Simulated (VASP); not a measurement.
# Nb: parallel tempering

Nb, Im-3m (no. 229), 8 atoms in the cell. PBE, parallel tempering; PAW potentials Nb_pv (PBE set).

Ensemble: parallel tempering; Temperatures (K): 800, 880, 968, 1065; Steps between swap attempts: 5.

## Input

01/INCAR:
```
GGA = PE
PREC = Normal
ENCUT = 210
EDIFF = 1e-05
NELMIN = 4
NELM = 60
ALGO = Fast
LREAL = Auto
LASPH = .TRUE.
ISMEAR = -1
SIGMA = 0.103
ISYM = 0
LWAVE = .FALSE.
LCHARG = .FALSE.
IBRION = 0
NSW = 300
POTIM = 3.0
ISIF = 2
RANDOM_SEED = 71900 0 0
MDALGO = 3
LANGEVIN_GAMMA = 10
IMAGES = 4
LTEMPER = .TRUE.
NTEMPER = 5
TEBEG = 800
TEEND = 800
```

02/INCAR:
```
GGA = PE
PREC = Normal
ENCUT = 210
EDIFF = 1e-05
NELMIN = 4
NELM = 60
ALGO = Fast
LREAL = Auto
LASPH = .TRUE.
ISMEAR = -1
SIGMA = 0.103
ISYM = 0
LWAVE = .FALSE.
LCHARG = .FALSE.
IBRION = 0
NSW = 300
POTIM = 3.0
ISIF = 2
RANDOM_SEED = 71901 0 0
MDALGO = 3
LANGEVIN_GAMMA = 10
IMAGES = 4
LTEMPER = .TRUE.
NTEMPER = 5
TEBEG = 880
TEEND = 880
```

03/INCAR:
```
GGA = PE
PREC = Normal
ENCUT = 210
EDIFF = 1e-05
NELMIN = 4
NELM = 60
ALGO = Fast
LREAL = Auto
LASPH = .TRUE.
ISMEAR = -1
SIGMA = 0.103
ISYM = 0
LWAVE = .FALSE.
LCHARG = .FALSE.
IBRION = 0
NSW = 300
POTIM = 3.0
ISIF = 2
RANDOM_SEED = 71902 0 0
MDALGO = 3
LANGEVIN_GAMMA = 10
IMAGES = 4
LTEMPER = .TRUE.
NTEMPER = 5
TEBEG = 968
TEEND = 968
```

04/INCAR:
```
GGA = PE
PREC = Normal
ENCUT = 210
EDIFF = 1e-05
NELMIN = 4
NELM = 60
ALGO = Fast
LREAL = Auto
LASPH = .TRUE.
ISMEAR = -1
SIGMA = 0.103
ISYM = 0
LWAVE = .FALSE.
LCHARG = .FALSE.
IBRION = 0
NSW = 300
POTIM = 3.0
ISIF = 2
RANDOM_SEED = 71903 0 0
MDALGO = 3
LANGEVIN_GAMMA = 10
IMAGES = 4
LTEMPER = .TRUE.
NTEMPER = 5
TEBEG = 1065
TEEND = 1065
```

INCAR:
```
GGA = PE
PREC = Normal
ENCUT = 210
EDIFF = 1E-5
NELMIN = 4
NELM = 60
ALGO = Fast
LREAL = Auto
LASPH = True
ISMEAR = -1
SIGMA = 0.103
ISYM = 0
LWAVE = False
LCHARG = False
IBRION = 0
NSW = 300
POTIM = 3.0
ISIF = 2
RANDOM_SEED = 71900 0 0
MDALGO = 3
LANGEVIN_GAMMA = 10
IMAGES = 4
LTEMPER = True
NTEMPER = 5
TEBEG = 800
TEEND = 800
```

KPOINTS:
```
k-points
0
Monkhorst-Pack
  2 2 2
```

01/POSCAR:
```
Nb
1.0
   -3.3279000000      3.3279000000      3.3279000000
    3.3279000000     -3.3279000000      3.3279000000
    3.3279000000      3.3279000000     -3.3279000000
Nb
8
Direct
    0.0000000000      0.0000000000      0.0000000000
    0.0000000000      0.0000000000      0.5000000000
    0.0000000000      0.5000000000      0.0000000000
    0.0000000000      0.5000000000      0.5000000000
    0.5000000000      0.0000000000      0.0000000000
    0.5000000000      0.0000000000      0.5000000000
    0.5000000000      0.5000000000      0.0000000000
    0.5000000000      0.5000000000      0.5000000000
```

02/POSCAR:
```
Nb
1.0
   -3.3279000000      3.3279000000      3.3279000000
    3.3279000000     -3.3279000000      3.3279000000
    3.3279000000      3.3279000000     -3.3279000000
Nb
8
Direct
    0.0000000000      0.0000000000      0.0000000000
    0.0000000000      0.0000000000      0.5000000000
    0.0000000000      0.5000000000      0.0000000000
    0.0000000000      0.5000000000      0.5000000000
    0.5000000000      0.0000000000      0.0000000000
    0.5000000000      0.0000000000      0.5000000000
    0.5000000000      0.5000000000      0.0000000000
    0.5000000000      0.5000000000      0.5000000000
```

03/POSCAR:
```
Nb
1.0
   -3.3279000000      3.3279000000      3.3279000000
    3.3279000000     -3.3279000000      3.3279000000
    3.3279000000      3.3279000000     -3.3279000000
Nb
8
Direct
    0.0000000000      0.0000000000      0.0000000000
    0.0000000000      0.0000000000      0.5000000000
    0.0000000000      0.5000000000      0.0000000000
    0.0000000000      0.5000000000      0.5000000000
    0.5000000000      0.0000000000      0.0000000000
    0.5000000000      0.0000000000      0.5000000000
    0.5000000000      0.5000000000      0.0000000000
    0.5000000000      0.5000000000      0.5000000000
```

04/POSCAR:
```
Nb
1.0
   -3.3279000000      3.3279000000      3.3279000000
    3.3279000000     -3.3279000000      3.3279000000
    3.3279000000      3.3279000000     -3.3279000000
Nb
8
Direct
    0.0000000000      0.0000000000      0.0000000000
    0.0000000000      0.0000000000      0.5000000000
    0.0000000000      0.5000000000      0.0000000000
    0.0000000000      0.5000000000      0.5000000000
    0.5000000000      0.0000000000      0.0000000000
    0.5000000000      0.0000000000      0.5000000000
    0.5000000000      0.5000000000      0.0000000000
    0.5000000000      0.5000000000      0.5000000000
```

Commands:
```
cat potpaw_PBE.64/Nb_pv/POTCAR > POTCAR
mpirun -np 4 vasp_std > vasp.out
```

## Result

Mean potential energy by target temperature, over all images (they swap their temperatures):

| Target temperature (K) | Mean potential energy (eV/atom) |
|---|---|
| 800 | -10.1103 |
| 880 | -10.1074 |
| 968 | -10.1035 |
| 1065 | -10.0844 |

01/OSZICAR:
```
N       E                     dE             d eps       ncg     rms          rms(c)
DAV:   1     0.636502298209E+03    0.63650E+03   -0.28721E+04   456   0.101E+03
DAV:   2    -0.258608589941E+02   -0.66236E+03   -0.64891E+03   420   0.435E+02
DAV:   3    -0.821721080980E+02   -0.56311E+02   -0.52737E+02   572   0.973E+01
DAV:   4    -0.856866002796E+02   -0.35145E+01   -0.33723E+01   544   0.235E+01
DAV:   5    -0.858747178110E+02   -0.18812E+00   -0.18460E+00   576   0.486E+00    0.549E+01
RMM:   6    -0.823350416688E+02    0.35397E+01   -0.38577E+00   422   0.120E+01    0.227E+01
RMM:   7    -0.814790718501E+02    0.85597E+00   -0.67054E+00   459   0.116E+01    0.136E+00
RMM:   8    -0.815611647484E+02   -0.82093E-01   -0.10806E+00   510   0.495E+00    0.452E+00
RMM:   9    -0.815905391457E+02   -0.29374E-01   -0.25660E-01   536   0.178E+00    0.878E-01
RMM:  10    -0.815659021951E+02    0.24637E-01   -0.17294E-01   430   0.261E+00    0.134E+00
RMM:  11    -0.815673803780E+02   -0.14782E-02   -0.26973E-02   509   0.723E-01    0.155E+00
RMM:  12    -0.815655401677E+02    0.18402E-02   -0.77208E-03   521   0.330E-01    0.992E-01
[... left out ...]
[... last step whole ...]
       N       E                     dE             d eps       ncg     rms          rms(c)
DAV:   1    -0.811296003341E+02   -0.55840E-01   -0.23257E-01   580   0.102E+01    0.401E-01
RMM:   2    -0.811429480412E+02   -0.13348E-01   -0.14812E-01   428   0.252E+00    0.166E-01
RMM:   3    -0.811458630196E+02   -0.29150E-02   -0.27435E-02   491   0.104E+00    0.777E-02
RMM:   4    -0.811463711210E+02   -0.50810E-03   -0.53287E-03   566   0.450E-01    0.981E-02
RMM:   5    -0.811464217249E+02   -0.50604E-04   -0.14544E-03   560   0.233E-01    0.683E-02
RMM:   6    -0.811464566509E+02   -0.34926E-04   -0.50893E-04   636   0.111E-01    0.536E-02
RMM:   7    -0.811464501491E+02    0.65018E-05   -0.86218E-05   393   0.484E-02
    300 T=  1258. E= -.79845969E+02 F= -.81146450E+02 E0= -.81027329E+02  EK= 0.13005E+01 SP= 0.00E+00 SK= 0.00E+00
```

Limits: 900 fs of 8 atoms are too short for converged averages; the cell is only 4.7 Å across, so each atom moves in step with near copies of itself.

VASP 6.6.1 took 2009 s on 4 cores (AMD EPYC 9R45 (Zen 5)), a shared host.
